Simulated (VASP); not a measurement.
# Be₁₂H: harmonic vibrations of an adsorbate, by atoms left free

Be₁₂H, slab, 13 atoms in the cell. PBE, harmonic vibrations; PAW potentials Be, H (PBE set).

| Atoms left free | Zero-point energy (eV) | Vibrational entropy at 298 K (meV/K) | Displaced cells | Ionic steps, all stages | Electronic steps, all stages | Time (s) |
|---|---|---|---|---|---|---|
| the adsorbate | 0.200 | 0.011 | 6 | 45 | 437 | 289 |
| the adsorbate and the three nearest surface atoms | 0.441 | 0.408 | 24 | 63 | 588 | 461 |
| the adsorbate and four metal atoms around it | 0.533 | 0.508 | 30 | 69 | 634 | 484 |

Limits: the slab is thin and the surface cell small, so the value carries both errors; the zero-point energy and the entropy count all atoms left free, so they grow with their number.

## Input of the first row

INCAR.step1:
```
SYSTEM = Be12H
PREC = Accurate
ENCUT = 250
EDIFF = 1E-7
ISMEAR = 1
SIGMA = 0.1
LREAL = .False.
LASPH = .True.
NELM = 100
ALGO = Normal
LWAVE = .False.
LCHARG = .False.
KPAR = 2
IBRION = 2
NSW = 100
ISIF = 2
EDIFFG = -0.01
POTIM = 0.5
```

INCAR.step2, as INCAR.step1 but for:
```
- IBRION = 2
- NSW = 100
- ISIF = 2
- EDIFFG = -0.01
- POTIM = 0.5
+ IBRION = 5
+ NFREE = 2
+ POTIM = 0.015
+ NSW = 1
```

KPOINTS:
```
k-points
0
Gamma
  5 5 1
```

POSCAR.step1:
```
Be12H
1.0
    5.0124838052      0.0000000000      0.0000000000
    2.5062419026      3.5443612892      0.0000000000
    0.0000000000      0.0000000000     18.7143612892
Be H
12 1
Selective dynamics
Direct
    0.0000000000      0.0000000000      0.3206093923  F F F
    0.5000000000      0.0000000000      0.3206093923  F F F
    0.0000000000      0.5000000000      0.3206093923  F F F
    0.5000000000      0.5000000000      0.3206093923  F F F
   -0.2500000000      0.5000000000      0.4153056855  T T T
    0.2500000000      0.5000000000      0.4153056855  T T T
   -0.2500000000      1.0000000000      0.4153056855  T T T
    0.2500000000      1.0000000000      0.4153056855  T T T
    0.0000000000      0.0000000000      0.5100019788  T T T
    0.5000000000      0.0000000000      0.5100019788  T T T
    0.0000000000      0.5000000000      0.5100019788  T T T
    0.5000000000      0.5000000000      0.5100019788  T T T
    0.1875000000      0.1250000000      0.5367194281  T T T
```

POSCAR.step2:
```
Be12H
1.0
    5.0124838052      0.0000000000      0.0000000000
    2.5062419026      3.5443612892      0.0000000000
    0.0000000000      0.0000000000     18.7143612892
Be H
12 1
Selective dynamics
Direct
    0.0000000000      0.0000000000      0.3206093923  F F F
    0.5000000000      0.0000000000      0.3206093923  F F F
    0.0000000000      0.5000000000      0.3206093923  F F F
    0.5000000000      0.5000000000      0.3206093923  F F F
    0.7696470210      0.4962909828      0.4162941785  F F F
    0.2340619962      0.4962909828      0.4162941785  F F F
    0.7389268999      0.0221462002      0.4168984072  F F F
    0.2572235419      0.9855529161      0.4143397251  F F F
    0.0033804318      0.0321876283      0.5134569737  F F F
    0.4644319399      0.0321876283      0.5134569737  F F F
    0.9759312907      0.5481374185      0.5169907153  F F F
    0.4919888821      0.5160222358      0.5052761493  F F F
    0.1506836433      0.1986327133      0.5639452185  T T T
```

Commands (each step's output is kept before the next begins):
```
cat potpaw_PBE.64/Be/POTCAR potpaw_PBE.64/H/POTCAR > POTCAR
cp INCAR.step1 INCAR
cp POSCAR.step1 POSCAR
mpirun -np 4 vasp_std > vasp.out
# POSCAR: the relaxed cell, only the named atoms free
cp INCAR.step2 INCAR
cp POSCAR.step2 POSCAR
mpirun -np 4 vasp_std > vasp.out
```

VASP 6.6.1 took 289 s on 4 cores (Intel Xeon Platinum 8488C (Sapphire Rapids)), a shared host.
